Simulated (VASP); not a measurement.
Input of a VASP 6.6.1 run:

INCAR

```
SYSTEM = LaSb
PREC     = Accurate       ! precision mode
ENCUT    = 520            ! plane-wave cutoff, eV
EDIFF    = 1E-6           ! SCF threshold, eV
ISMEAR   = -1             ! smearing method
SIGMA    = 0.02           ! smearing width, eV
LREAL    = .FALSE.        ! projectors in reciprocal space
LASPH    = .TRUE.         ! aspherical terms in the spheres
NELM     = 100            ! most SCF steps
ALGO     = Fast           ! electronic algorithm
ISIF     = 2              ! what is computed and relaxed
LWAVE    = .FALSE.        ! write WAVECAR
LCHARG   = .TRUE.         ! write CHGCAR
GGA      = PE             ! functional
LELF     = .TRUE.         ! ELF
LVHAR    = .TRUE.       
NBANDS   = 15             ! bands
```

Contents of KPOINTS:

```
Automatic mesh
0
G
  6 6 6
  0 0 0
```

Contents of POSCAR:

```
LaSb
1.0
    0.0000000000      3.2763315365      3.2763315365
    3.2763315365      0.0000000000      3.2763315365
    3.2763315365      3.2763315365      0.0000000000
La Sb
1 1
Direct
    0.0000000000      0.0000000000      0.0000000000
    0.5000000000      0.5000000000      0.5000000000
```

Potentials or basis: VASP PAW PBE potentials, release 64 (La, Sb).

Command:

```console
$ cat potpaw_PBE.64/La/POTCAR potpaw_PBE.64/Sb/POTCAR > POTCAR
$ mpirun -np 1 vasp_std > vasp.out
```

**Question.** What does it give for the band gap on the k mesh?

**Answer.** None (metal or under the smearing width).

**Question.** Predict the pressure.

**Answer.** -0.1 GPa.

Spin-orbit coupling is left out, which matters for the levels of La, Sb.

Run time: the PBE single point behind this (2 atoms in its input) took 42 s of wall time on one MPI rank of Intel Xeon Platinum 8259CL (Skylake/Cascade Lake). The host was shared with other jobs, which can slow a run.
